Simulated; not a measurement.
# CsAs: zone-centre modes

All numbers below come from DFT LDA, scalar-relativistic, plane waves, PAW. Settings: 420 eV plane-wave cutoff, Γ-centred 10×10×10 mesh, Fermi-Dirac smearing of 0.15 eV. No spin polarisation. Phonons by linear response, acoustic sum rule imposed.

Relaxed structure:
```xyz
2
Lattice="4.0797 0.0000 0.0000 0.0000 4.0797 0.0000 0.0000 0.0000 4.0797" Properties=species:S:1:pos:R:3 pbc="T T T"
Cs    0.0000    0.0000    0.0000
As    2.0399    2.0399    2.0399
```

The cell was built by swapping an element in a database structure (itself possibly hypothetical) and relaxing; it need not be the stable form of this composition. In a metal, frequencies and elastic constants depend on the k mesh and the smearing, soft modes and shear constants most.

Optical modes at Γ; i marks an imaginary frequency:
```
frequency (meV) degeneracy
           13.6           3
```

All 3 optical modes at Γ are real: no displacement of atoms at fixed cell lowers the energy to second order. Strains and modes at other wave vectors aren't tested by this run.

Timing: the LDA phonon run behind this took 34 s of wall time on one thread (processor not recorded). The program was a development build.
